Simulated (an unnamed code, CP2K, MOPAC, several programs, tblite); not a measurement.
Energy against volume for Cd2SeO as one 4-atom ordering (P-4m2) on the zincblende lattice, at fixed shape and fractional coordinates, computed by several methods (PBE and r2SCAN, where shown, with plane waves in the unnamed code); the cell shown is that of r2SCAN. With free coordinates or axes held, a curve is too stiff, and on another method's shape its minimum isn't the method's own volume. It is tetragonal, P-4m2 (No. 115); a = 4.017 Å, c = 5.361 Å in the conventional setting, 21.63 Å³ an atom. O has 4 Cd at 2.25 Å; Cd has 2 O at 2.25 Å and 2 Se at 2.62 Å; Se has 4 Cd at 2.62 Å. Note: simulated data, non-magnetic, for a generated structure that need not be the stable one. Energies count from each curve's lowest point; fits are third-order Birch-Murnaghan.

```
O Cd Se
1.0
     4.01694    0.00000    0.00000
     0.00000    4.01694    0.00000
     0.00000    0.00000    5.36109
O Cd Se
1 2 1
Direct
  0.00000 0.00000 0.00000
  0.00000 0.50000 0.81257
  0.50000 0.00000 0.18743
  0.50000 0.50000 0.50000
```

GFN2-xTB (tblite), on the shape of the cell shown, as a cluster of 72 atoms at the zone centre:

| V (Å³/atom) | E (meV/atom) |
| --- | --- |
| 19.031 | 89.04 |
| 20.329 | 45.28 |
| 21.626 | 16.57 |
| 22.924 | 1.14 |
| 24.222 | 0.00 |

The fit gives a pressure derivative B′ of 0.9, outside the usual 2 to 7: a trait of the method or a rough curve, so no modulus is quoted.

light PBE (260 eV and a coarse mesh), on the shape of the cell shown:
```
V (Å³/atom)  E (meV/atom)
     19.896        121.77
     20.761         83.27
     21.626          0.00
     22.491         29.30
     23.357         75.42
     24.222         21.23
```
The points scatter about the fit by more than 0.3 meV an atom, since at so low a cutoff the number of plane waves jumps with the volume, so no fit is quoted.

Q: PBE, on the shape of its own relaxed cell, gives
```
V (Å³/atom)  E (meV/atom)
     21.111         17.98
     21.785          4.22
     22.459          0.00
     23.133          3.80
     23.806         14.36
```
What equilibrium volume and bulk modulus follow?

A: V₀ = 22.46 Å³ an atom and B₀ = 63 GPa.

PBE/SZV (CP2K), on the shape of the cell shown:
```tsv
V (Å³/atom)	E (meV/atom)
19.031	258.61
20.329	115.97
21.626	36.35
22.924	1.71
24.222	0.00
```
V₀ = 23.64 Å³ an atom and B₀ = 61 GPa. The lowest point lies at an end of the range, so the fit is barely bracketed.

PM7 (MOPAC), on the shape of the cell shown, as a cluster of 72 atoms at the zone centre:
```csv
V (Å³/atom),E (meV/atom)
19.031,476.40
20.329,201.26
21.626,53.03
22.924,0.00
24.222,16.21
```
V₀ = 23.22 Å³ an atom and B₀ = 144 GPa.

Wall times, where recorded: PBE single point in the unnamed code (11 runs, 4 atoms), 1.1 to 9.1 s each on 2 threads. They ran on Arm Neoverse N1. The times give a sense of scale. The hosts were shared, and the unnamed code was a development build.
